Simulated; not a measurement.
**LiIn2Ni: single run**

Run with:

```bash
dft run input.yaml --threads 1 --pin off --max-ram 2560MiB --backend cpu --events-out ev --progress --plain --runs-dir out
```

The input file (plane waves):

```yaml
crystal:
  lattice:
    - [-0.11784, 3.186533, 3.127791]
    - [3.003845, -0.066936, 3.076887]
    - [3.004257, 3.136041, -0.067348]
  atoms:
    - { symbol: In, position: [0.316479, 0.257782, 0.223511] }
    - { symbol: Ni, position: [0.788485, 0.790054, 0.664792] }
    - { symbol: Li, position: [0.943628, 0.066328, 0.015596] }
    - { symbol: In, position: [0.488421, 0.541035, 0.464353] }
kpoints:
  mp_grid: { grid: [5, 5, 5], shift: [0.0, 0.0, 0.0] }
magnetization:
  spin_polarized: true
scf:
  occupations: { method: fermi_dirac }
  mixing: { preconditioner: none }
  convergence: { dr2_threshold: 1.0e-11 }
  algorithm: density_mixing
hamiltonian:
  pseudopotentials: { kind: paw }
  xc: pbe
basis:
  ecutwfc: 420
output:
  forces: true
  stress: true
  eigenvalues: true
```

Origin of the cell: a cell with a point defect, so it need not be a known compound.

The smearing width isn't typed, so it takes its default of 0.1 eV.

Output (shortened):

```
SCF iter   1: F=—  HF=-17240.869831 eV  Δρ=7.38e-2  dr2=1.23e1  dr2_m=0.00e0  M=0.000 μB ∫|m|=0.000 μB
SCF iter   2: F=—  HF=-17242.972687 eV  Δρ=1.77e-1  dr2=6.12e1  dr2_m=0.00e0  M=0.000 μB ∫|m|=0.000 μB  defer=14  recentre
SCF iter   3: F=—  HF=-17239.415832 eV  Δρ=3.85e-2  dr2=3.49e0  dr2_m=0.00e0  M=0.000 μB ∫|m|=0.000 μB
SCF iter   4: F=—  HF=-17236.889770 eV  Δρ=9.58e-2  dr2=1.86e0  dr2_m=2.51e0  M=2.401 μB ∫|m|=2.401 μB  defer=8
SCF iter   5: F=—  HF=-17238.641703 eV  Δρ=4.75e-2  dr2=1.39e-1  dr2_m=1.16e0  M=0.390 μB ∫|m|=0.435 μB  defer=16
SCF iter   6: F=—  HF=-17238.729548 eV  Δρ=4.18e-2  dr2=1.00e-1  dr2_m=7.65e-1  M=0.348 μB ∫|m|=0.382 μB  defer=4
SCF iter   7: F=—  HF=-17241.250640 eV  Δρ=1.34e-1  dr2=3.51e1  dr2_m=1.37e-3  M=0.285 μB ∫|m|=0.317 μB  defer=4  recentre
SCF iter   8: F=—  HF=-17238.910616 eV  Δρ=2.02e-2  dr2=8.51e-2  dr2_m=1.04e-1  M=0.184 μB ∫|m|=0.198 μB
SCF iter   9: F=—  HF=-17238.926632 eV  Δρ=3.32e-3  dr2=1.36e-3  dr2_m=5.30e-3  M=0.028 μB ∫|m|=0.071 μB  defer=3
SCF iter  10: F=—  HF=-17238.928852 eV  Δρ=2.29e-3  dr2=8.48e-3  dr2_m=3.38e-4  M=-0.012 μB ∫|m|=0.025 μB  defer=3
SCF iter  11: F=—  HF=-17238.929187 eV  Δρ=1.29e-3  dr2=3.39e-3  dr2_m=0.00e0  M=0.000 μB ∫|m|=0.000 μB  defer=3
SCF iter  12: F=—  HF=-17238.941998 eV  Δρ=8.52e-3  dr2=1.38e-1  dr2_m=0.00e0  M=0.000 μB ∫|m|=0.000 μB  recentre
SCF iter  13: F=—  HF=-17238.928903 eV  Δρ=3.47e-4  dr2=2.49e-4  dr2_m=0.00e0  M=0.000 μB ∫|m|=0.000 μB
SCF iter  14: F=—  HF=-17238.928892 eV  Δρ=3.88e-5  dr2=2.41e-6  dr2_m=0.00e0  M=0.000 μB ∫|m|=0.000 μB
SCF iter  15: F=—  HF=-17238.928880 eV  Δρ=2.58e-6  dr2=1.04e-8  dr2_m=0.00e0  M=0.000 μB ∫|m|=0.000 μB
SCF iter  16: F=—  HF=-17238.928880 eV  Δρ=1.05e-6  dr2=1.59e-9  dr2_m=0.00e0  M=0.000 μB ∫|m|=0.000 μB
SCF iter  17: F=—  HF=-17238.928880 eV  Δρ=2.56e-7  dr2=1.20e-10  dr2_m=0.00e0  M=0.000 μB ∫|m|=0.000 μB
SCF iter  18: F=-17238.928880 eV  HF=-17238.928880 eV  Δρ=5.06e-8  dr2=3.54e-12  dr2_m=0.00e0  M=0.000 μB ∫|m|=0.000 μB
SCF 1 converged in 18 iterations: F = -17238.928880 eV  dr2 = 3.54e-12
SCF converged after 18 iterations
Magnetization: 0.0000 μB (23.5000 up, 23.5000 down)
Absolute magnetization: 0.0000 μB (∫|ρ↑−ρ↓|)
Spin contamination: 0.0000 ħ² per cell (⟨S²⟩ above its minimum at these occupations)
Per-site moments (μB) at R_I (Å): [(0.0, 0.957855), (0.0, 0.978955), (0.0, 0.957855), (0.0, 1.010866)]
Free energy (F): -17238.928880 eV
Harris-Foulkes:  -17238.928880 eV  (|F-HF|=3.64e-12)
Internal energy: -17238.875569 eV  (E = F + TS)
E sigma→0 (E₀):  -17238.902224 eV
Entropy (-TS):   -0.053311 eV (-13.328 meV/atom)
Fermi energy:    13.322135 eV
--- Per-component energies (eV) ---
  E_band       = -401.200502
  E_kinetic    = 803.840226
  E_local      = -6514.987526  (includes V_loc(G=0)·N_el)
  E_nonlocal   = 1344.732413
  E_hartree    = 2726.367019
  E_xc         = -530.240838
  E_vxc        = -327.432381  (∫ρ·V_xc dr)
  E_paw        = -9968.707066  (= ΣΔE_a)
  E_vpaw       = -1160.087702  (= ΣTr[D̂ρ^β])
  E_aug_tail   = 0.000580  (compensation charges beyond the density's cutoff)
  E_ewald      = -5099.880376
  E_smearing   = -0.053311  (= −TS)
  Σ components = -17238.928880   (vs F -17238.928880, Δ=0.00e0)
--- Forces (eV/Å), atoms counted from 1 ---
  atom   1  In     0.118512    -2.962513    -1.949414
  atom   2  Ni     0.589818     0.123766    -0.399454
  atom   3  Li    -1.372268     0.566732     1.031984
  atom   4  In     0.663939     2.272014     1.316884
  max |Σ_I F_I| component: 3.27e-7 eV/Å
--- Stress (GPa, compression-positive) ---
       19.244983       3.831902       7.850373
        3.831902      17.939123       4.276899
        7.850373       4.276899      18.821520
  P = ⅓ Tr σ = 18.6685 GPa (186.685 kbar)
```

Caveats: no moments, though an odd count or open d shells may carry them; spin is on but no moment was typed; the k mesh is coarse if the cell is a metal.

The run took 33 s on 1 thread of Arm Neoverse V1, on a shared host, peak memory 0.44 GiB, from the program's own first density.
